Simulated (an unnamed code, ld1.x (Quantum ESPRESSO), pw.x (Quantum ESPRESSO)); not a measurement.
Equation-of-state test of one RRKJ potential (Au)

| Item | Value |
| --- | --- |
| Element | gold (Au) |
| Generator | ld1.x (Quantum ESPRESSO) 7.5 |
| Type | norm-conserving RRKJ (Kleinman–Bylander form) |
| Functional | PBE |
| Relativity | scalar-relativistic |
| Frozen core | [Xe] 4f14 |
| Valence charge | 11 |
| Reference configuration | 5d10 6s1 6p0 |
| Partial waves | 6p (bound, empty): rc 3.85 bohr; 5d (bound): rc 1.45 bohr; 6s (bound): rc 2.45 bohr |
| Local potential | the s channel |
| Core correction | none |

Crystal test: fcc Au in pw.x 7.5, no spin, 14³ k-points, Fermi–Dirac smearing 0.01 Ry, cutoffs 135/540 Ry. The reference is all-electron LAPW (unnamed code) with the same functional, mesh and smearing; V0 and B0 come from Birch–Murnaghan fits to the pressures at five volumes. Errors are pseudo minus all-electron; Δ is the rms difference of the E(V) curves that follow from these fits, minima aligned, over ±6 % about the mean V0. Mesh and smearing are coarse, so the numbers serve the comparison and aren't converged zero-temperature values; the lattice is a test structure that the element need not adopt.

```
V (Å³/atom)  P all-electron (GPa)  P pseudo (GPa)
     17.249                  6.44            9.58
     17.703                  2.17            4.91
     18.157                 -1.41            0.98
     18.611                 -4.40           -2.31
     19.065                 -6.89           -5.06
```

All-electron: a0 = 4.158 Å (V0 = 17.97 Å³/atom), B0 = 139.3 GPa.

Pseudopotential: mean pressure error (GPa): +2.44; a0 (Å): 4.182; a0 error (%): +0.58; B0 error (%): -1.2; Δ (meV/atom): 9.7. The largest radius (3.85 bohr) exceeds half the bond length (2.79 bohr), so the spheres overlap, which is one possible source of error among others. This is a poor potential for the solid.

Problem. At the middle volume, how do free energy and pressure move when the wave cutoff is lowered (ecutrho kept at four times it)?

Solution.

```
cutoff (Ry)  shift of F (meV/atom)  shift of P (GPa)
         61                 +376.6            -11.87
         81                  +30.3             -1.93
        108                  +10.4             -0.23
```

Input at the middle volume:

```
&control
  calculation='scf', prefix='x', pseudo_dir='./', outdir='./tmp', tstress=.true., disk_io='none'
/
&system
  ibrav=0, nat=1, ntyp=1, ecutwfc=135, ecutrho=540, nbnd=13,
  occupations='smearing', smearing='fd', degauss=0.01
/
&electrons
  conv_thr=1e-09, mixing_beta=0.4, electron_maxstep=70
/
ATOMIC_SPECIES
Au 1.0 Au.UPF
CELL_PARAMETERS angstrom
  0.00000000 2.08611398 2.08611398
  2.08611398 0.00000000 2.08611398
  2.08611398 2.08611398 0.00000000
ATOMIC_POSITIONS crystal
Au 0.0000 0.0000 0.0000
K_POINTS automatic
14 14 14 0 0 0
```

```bash
pw.x < Au.scf.in > Au.scf.out
```

Lines of the output:

```
Message from routine setup:
     using ibrav=0 with symmetry is DISCOURAGED, use correct ibrav instead
     lattice parameter (alat)  =       5.5751  a.u.
     unit-cell volume          =     122.5295 (a.u.)^3
     number of electrons       =        11.00
     number of Kohn-Sham states=           13
     kinetic-energy cutoff     =     135.0000  Ry
     charge density cutoff     =     540.0000  Ry
     scf convergence threshold =      1.0E-09
     Exchange-correlation= PBE
     number of k points=   104  Fermi-Dirac smearing, width (Ry)=  0.0100
     iteration #  1     ecut=   135.00 Ry     beta= 0.40
     total energy              =     -66.66956337 Ry
     estimated scf accuracy    <       0.06225406 Ry
     iteration #  2     ecut=   135.00 Ry     beta= 0.40
     total energy              =     -66.67756331 Ry
     estimated scf accuracy    <       0.00163098 Ry
     iteration #  3     ecut=   135.00 Ry     beta= 0.40
     total energy              =     -66.67785273 Ry
     estimated scf accuracy    <       0.00011747 Ry
     iteration #  4     ecut=   135.00 Ry     beta= 0.40
     total energy              =     -66.67785730 Ry
     estimated scf accuracy    <       0.00000123 Ry
     iteration #  5     ecut=   135.00 Ry     beta= 0.40
     total energy              =     -66.67785743 Ry
     estimated scf accuracy    <       0.00000002 Ry
     iteration #  6     ecut=   135.00 Ry     beta= 0.40
     total energy              =     -66.67785744 Ry
     estimated scf accuracy    <          1.6E-09 Ry
     iteration #  7     ecut=   135.00 Ry     beta= 0.40
     the Fermi energy is    14.5482 ev
!    total energy              =     -66.67785744 Ry
     estimated scf accuracy    <          5.1E-12 Ry
     smearing contrib. (-TS)   =      -0.00144494 Ry
     The total energy is F=E-TS. E is the sum of the following terms:
     one-electron contribution =       6.18901315 Ry
     hartree contribution      =       8.05199106 Ry
     xc contribution           =     -10.55435163 Ry
     ewald contribution        =     -70.36306508 Ry
     convergence has been achieved in   7 iterations
          total   stress  (Ry/bohr**3)                   (kbar)     P=        9.81
     Message from routine punch:
     Nothing written, as per user request (disk_io='none')
```

The run at the middle volume (104 k-points, 7 iterations) took about 48 s on one core of a shared host (Neoverse-V2, 96 threads, 371 GiB, load 12).
